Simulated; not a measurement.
NaYSe₂, settings compared

The command:

```bash
dft run input.yaml --threads 1 --pin off --max-ram 2560MiB --backend cpu --events-out ev --progress --plain --runs-dir out
```

Input:

```yaml
crystal:
  lattice:
    - [4.093109, 0.0, 0.0]
    - [-2.046554, 3.544739, 0.0]
    - [-2.046554, 1.18158, 6.844237]
  atoms:
    - { symbol: "Y", position: [0.5, 0.5, 0.5] }
    - { symbol: Na, position: [0.0, 0.0, 0.0] }
    - { symbol: Se, position: [0.2426, 0.7574, 0.7278] }
    - { symbol: Se, position: [0.7574, 0.2426, 0.2722] }
  symmetry: { tolerance: 0.0003 }
kpoints:
  mp_grid: { grid: [5, 5, 5], shift: [0, 0, 0] }
magnetization:
  spin_polarized: false
scf:
  occupations: { method: fermi_dirac }
hamiltonian:
  pseudopotentials: { kind: paw }
  xc: r2scan
basis:
  ecutwfc: 500
output:
  forces: true
  stress: true
  eigenvalues: true
relax:
  max_steps: 40
  cell: {}
```

Origin of the cell: a known structure type with other elements, at an estimated volume, so it need not be a known compound.

The smearing width isn't typed, so it takes its default of 0.1 eV.

Output of this run (shortened):

```
Warning: crystal.lattice misses the space group found at crystal.symmetry.tolerance 3.0e-4 in a digit that the deck types, which is why this is a warning: making the lattice exact moves one o […]
Pseudopotentials: kind: paw
Pseudopotential: Y, paw, valence charge 11, recommended cutoff 500 eV (meta_gga), Y.paw
Pseudopotential: Na, paw, valence charge 9, recommended cutoff 500 eV (meta_gga), Na.paw
Pseudopotential: Se, paw, valence charge 16, recommended cutoff 500 eV (meta_gga), Se.paw
Functional definition: r2SCAN
  exchange = r2scan_x(k0 = k0, k1 = k1, a1 = a1)
  correlation = r2scan_c
Crystal: 4 atoms, lattice volume = 99.303 Å³
Basis set: ecut = 500 eV, 2539 PW (Γ), exchange–correlation on 120×120×216 points (64 copies of the dense FFT grid, shifted against one another)
Bands: 32, of which v1, the nominal top of the filled ones, is band 26 counted from 1 (25 counted from 0)
[… 12 lines left out …]
Initial density: superposition of atomic densities (neutral atoms: chi_scale 0, normalization atom), corrected by the library's trained network
Functional: x = r2scan, c = r2scan; τ floored in thin density (d = 2e-4 eV/Å³)
SCF iter   1: F=—  HF=-16312.530214 eV  Δρ=6.55e-3  dr2=7.46e-2  dr2_τ=2.00e-2
SCF iter   2: F=—  HF=-16312.558774 eV  Δρ=2.69e-3  dr2=9.51e-3  dr2_τ=8.87e-4  defer=14
SCF iter   3: F=—  HF=-16312.557864 eV  Δρ=9.32e-4  dr2=7.10e-4  dr2_τ=5.85e-5  defer=14
SCF iter   4: F=—  HF=-16312.558015 eV  Δρ=3.49e-4  dr2=7.10e-5  dr2_τ=5.57e-6  defer=14
SCF iter   5: F=—  HF=-16312.558056 eV  Δρ=6.67e-5  dr2=3.77e-6  dr2_τ=2.95e-7  defer=14
SCF iter   6: F=—  HF=-16312.558058 eV  Δρ=1.30e-5  dr2=1.72e-7  dr2_τ=1.11e-8  defer=14
SCF iter   7: F=-16312.558058 eV  HF=-16312.558058 eV  Δρ=3.73e-6  dr2=1.34e-8  dr2_τ=4.93e-10
relax step   1: F+E_penalty+E_count = -16312.558058 eV  Δ(F+E_penalty+E_count) = +0.000e0 eV  max|allowed force component| = 3.854e-1 eV/Å  Δτ_max = 0.0000 Å  P = +2.295 GPa  Ω = 99.303 Å³  ( […]
relax step   2: F+E_penalty+E_count = -16312.495928 eV  Δ(F+E_penalty+E_count) = +6.213e-2 eV  max|allowed force component| = 7.777e-1 eV/Å  Δτ_max = 0.1047 Å  P = -2.691 GPa  Ω = 105.242 Å³ […]
relax step   3: F+E_penalty+E_count = -16312.587341 eV  Δ(F+E_penalty+E_count) = -2.928e-2 eV  max|allowed force component| = 3.468e-2 eV/Å  Δτ_max = 0.0287 Å  P = -0.158 GPa  Ω = 102.454 Å³ […]
relax step   4: F+E_penalty+E_count = -16312.588050 eV  Δ(F+E_penalty+E_count) = -7.087e-4 eV  max|allowed force component| = 9.722e-3 eV/Å  Δτ_max = 0.0038 Å  P = +0.006 GPa  Ω = 102.329 Å³ […]
relax step   5: F+E_penalty+E_count = -16312.588436 eV  Δ(F+E_penalty+E_count) = -3.867e-4 eV  max|allowed force component| = 9.710e-3 eV/Å  Δτ_max = 0.0000 Å  P = +0.008 GPa  Ω = 102.329 Å³  stress off target by 8.70e-3 GPa […]
SCF 5 converged in 6 iterations: F = -16312.588436 eV  dr2 = 8.99e-12
basis re-selected at this cell: Δ(F+E_penalty+E_count) = -3.867e-4 eV, ΔP = +0.002 GPa vs the last step (what re-selecting the basis moved, of the pressure what is left beyond the Pulay corre […]
SCF converged after 6 iterations
Free energy (F): -16312.588436 eV
Harris-Foulkes:  -16312.588436 eV  (|F-HF|=2.36e-11)
Internal energy: -16312.588434 eV  (E = F + TS)
E sigma→0 (E₀):  -16312.588435 eV
Entropy (-TS):   -0.000003 eV (-0.001 meV/atom)
Fermi energy:    7.603554 eV
--- Per-component energies (eV) ---
  E_band       = -1136.438819
  E_kinetic    = 665.719375
  E_local      = -6928.514369  (includes V_loc(G=0)·N_el)
  E_nonlocal   = -1027.526897
  E_hartree    = 3152.895127
  E_xc         = -404.825031
  E_vxc        = -492.996957  (∫ρ·V_xc dr)
  E_paw        = -6958.077964  (= ΣΔE_a)
  E_vpaw       = 313.734362  (= ΣTr[D̂ρ^β])
  E_aug_tail   = -0.000416  (compensation charges beyond the density's cutoff)
  E_vtau       = 27.355926  (kinetic-family band-sum trace: ∫τ·v_τ [+ j·A + Jᵃ·Aᵃ] dr)
  E_ewald      = -4808.548497
  E_core_change = -3.709761  (= ΣΔE_core)
  E_smearing   = -0.000003  (= −TS)
  Σ components = -16312.588436   (vs F -16312.588436, Δ=0.00e0)
--- Forces (eV/Å), atoms counted from 1 ---
  atom   1  Y     -0.000000     0.000000     0.000000
  atom   2  Na     0.000000     0.000000     0.000000
  atom   3  Se    -0.000000    -0.000000    -0.009710
  atom   4  Se     0.000000     0.000000     0.009710
  max |Σ_I F_I| component: 2.31e-18 eV/Å
--- Stress (GPa, compression-positive) ---
        0.007928      -0.000000       0.000000
       -0.000000       0.007928       0.000000
        0.000000       0.000000       0.008704
  P = ⅓ Tr σ = 0.0082 GPa (0.082 kbar)
--- Relaxed structure (4 steps of the walk, 3 accepted, 1 SCFs on fresh bases) ---
  F+E_penalty+E_count = -16312.588436 eV   max|allowed force component| = 9.710e-3 eV/Å   (the final SCF, on the basis selected at the relaxed cell)
  cell:  # Å, volume = 102.3291 Å³
    - [4.132223, -2.914e-7, -1.006e-7]
    - [-2.066111, 3.578610, -3.683e-8]
    - [-2.066111, 1.192870, 6.919916]
  atoms:
    - { symbol: Y, position: [0.5, 0.500000, 0.5] }
    - { symbol: Na, position: [0.0, 0.0, 0.0] }
    - { symbol: Se, position: [0.243810, 0.756190, 0.731431] }
    - { symbol: Se, position: [0.756190, 0.243810, 0.268569] }
```

The same input was run again with these changes:

1. `scf.lower_state_search` default → "off"; `basis.ecutrho_ratio` default → 9
2. `hamiltonian.dispersion` default → d3bjatm
3. `kpoints.mp_grid.grid` [5, 5, 5] → [6, 6, 6]

```tsv
run	end	SCF iterations	volume (Å³/atom)	max force component (eV/Å)	moment (μB)	ΔE(σ→0) (meV/atom)
base	converged	35	25.58	0.010	–	0
1	converged	34	25.58	0.010	–	0.00
2	converged	33	25.14	0.001	–	–
3	converged	35	25.57	0.009	–	-1.17
```

Energies are compared only where functional, datasets, charge and starting cell are the same.

Caveats of the base run: the relaxation held the start's symmetry, so the end may be a saddle point.

Time of the base run: 58 s on 1 thread of Arm Neoverse V1, with other jobs on the host, peak memory 0.63 GiB, from the program's own first density.
